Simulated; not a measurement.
# Energy ranking of TaAl₄ structures

These are results of DFT PBE, scalar-relativistic, plane waves, PAW, not measurements. Settings: cutoff 420 eV, Γ-centred meshes spaced at most about 0.3 Å⁻¹, and about 0.25 Å⁻¹ or finer for metals (2π included), Gaussian smearing. No spin polarisation.

Formation energies are uncorrected and refer to the elements' standard structures at the same level.

These are static total energies at zero pressure. The comparison covers the computed candidates alone. For metals, differences of a few meV/atom aren't resolved. These runs have no spin–orbit coupling, which can matter for Ta.

Invented guesses were relaxed alike, and ends that match in structure were merged. ΔE counts from the first row. Coordination counts all near atoms (those within 1.25 times the shortest distance at each site; a plus sign parts nearer from farther groups; a slash parts the counts of unlike sites). The ends were matched against large subsets of the Crystallography Open Database and the Materials Project, so a missing match doesn't prove that a structure is unreported.

```csv
#,reached from,type and space group,atoms,Å³/atom,coordination,ΔE (meV/atom),gap on mesh (eV),in databases
1,"In4Pb type (C2/m), changed on relaxing",R-3m (No. 166),5,17.0,"Ta 12, Al 12",0,0.00,no match
2,PtPb4 type (P4/nbm),P4/nbm (No. 125),10,18.5,"Ta 8, Al 8+2",255,0.00,no match
3,"a relaxed cell, shaken at random and relaxed again",I4mm (No. 107),5,22.5,"Ta 8, Al 6",293,0.00,no match
4,random cell,Im-3m (No. 229),5,22.7,"Ta 8, Al 2+6",302,0.00,no match
5,SmAl4 type (I4/mmm),I4/mmm (No. 139),5,17.6,"Ta 8, Al 8/9",349,0.00,no match
6,random cell,Pm-3m (No. 221),5,26.2,"Ta 6, Al 2/12+8",1024,0.00,no match
7,random cell,Pm-3m (No. 221),5,20.7,"Ta 12+8, Al 2/6",1248,0.00,no match
```

The lowest: Space group R-3m (No. 166), trigonal, a = 2.963 Å, c = 33.512 Å. Around Ta lie 6 Al at 2.83 Å and 6 Ta at 2.96 Å; Al on its first site is surrounded by 9 Al at 2.82–2.96 Å and 3 Ta at 2.83 Å; Al on its second site has 12 Al at 2.77–2.96 Å. Its energy over the elements is −0.04 eV/atom. Whether it is stable depends on the other phases of the system, which aren't compared here. An observed structure of this formula, if there is one, may be missing.

```xyz
5
Lattice="1.4813 0.8552 11.1708 -1.4813 0.8552 11.1708 0.0000 -1.7105 11.1708" Properties=species:S:1:pos:R:3 pbc="T T T"
Ta    0.0000    0.0000    0.0000
Al    0.0000    0.0000   20.0883
Al    0.0000    0.0000    6.6721
Al    0.0000    0.0000   26.8402
Al    0.0000    0.0000   13.4240
```

The second: Space group P4/nbm (No. 125), tetragonal, a = 5.388 Å, c = 6.377 Å. Around Ta lie 8 Al at 2.74 Å; around Al lie 6 Al at 2.70–2.89 Å, 2 Ta at 2.74 Å and 2 Al at 3.26 Å. Counting all near atoms, the first has Ta 12, Al 12 and the second has Ta 8, Al 8+2. Shaken at random and relaxed again, row 1 came back. Shaken at random and relaxed again, row 4 falls into row 3, 9 meV/atom lower, so it is a saddle point or a shallow minimum. Cells without such a test can be saddle points. Some structure types and database cells were kept out of the candidates from the start, so a known form may be missing.
